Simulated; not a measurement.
CsLiIr: from a trial structure to a relaxed crystal

Level of theory: DFT PBE, scalar-relativistic, plane waves, PAW. Cutoff 420 eV, Γ-centred k mesh, Gaussian smearing, no spin polarisation in the final step.

The start puts CsLiIr on the sites of a reported LaSF cell (P4/nmm, No. 129), with Li in place of La, Cs in place of S, Ir in place of F, at a guessed volume.

```yaml
crystal:
  lattice:
    - [4.20564, 0.00000, 0.00000]
    - [0.00000, 4.20564, 0.00000]
    - [0.00000, 0.00000, 7.25581]
  atoms:
    - { symbol: Cs, position: [0.50000, 0.00000, 0.64800] }
    - { symbol: Cs, position: [0.00000, 0.50000, 0.35200] }
    - { symbol: Li, position: [0.50000, 0.00000, 0.23050] }
    - { symbol: Li, position: [0.00000, 0.50000, 0.76950] }
    - { symbol: Ir, position: [0.00000, 0.00000, 0.00000] }
    - { symbol: Ir, position: [0.50000, 0.50000, 0.00000] }
```

Cell and atoms relax at zero pressure; the relaxation can't lower the symmetry of the start. After a coarse first stage the cell is made exact in the group found at 0.06 Å.

Energies over the elements count from the elements' standard structures at the same level, with no empirical corrections.

Question: Describe the relaxed structure.

Answer: It keeps P4/nmm (No. 129), but not the shape of the type it started on. Conventional cell: a = 3.900 Å, c = 11.887 Å. Around Cs lie 4 Li at 3.35 Å, 4 Cs at 3.90 Å and 4 Ir at 3.95 Å; around Li lie 4 Ir at 2.48 Å; Ir has 4 Li at 2.48 Å and 4 Ir at 2.76 Å.

```
Cs Li Ir
1.0
     3.90003    0.00000    0.00000
     0.00000    3.90003    0.00000
     0.00000    0.00000   11.88655
Cs Li Ir
2 2 2
Direct
  0.50000 0.00000 0.71061
  0.00000 0.50000 0.28939
  0.50000 0.00000 0.12928
  0.00000 0.50000 0.87072
  0.00000 0.00000 0.00000
  0.50000 0.50000 0.00000
```

Question: What are its volume, energy, density and gap?

Answer: The volume per atom is 30.13 Å³, the density is 6.10 g/cm³ and the energy over the elements is 0.41 eV/atom. The gap on the 10×10×4 mesh is 0 eV (a metal).

The final run used a 10×10×4 mesh on its 6-atom cell and 0.10 eV smearing. The k mesh leaves about 4 meV/atom of noise in metals. Spin–orbit coupling is left out. Symmetry constrained the relaxation, so the result can be a saddle point.

Cost: 3 runs of about 6.7 core-minutes in all, on Arm Neoverse V2 (shared hosts).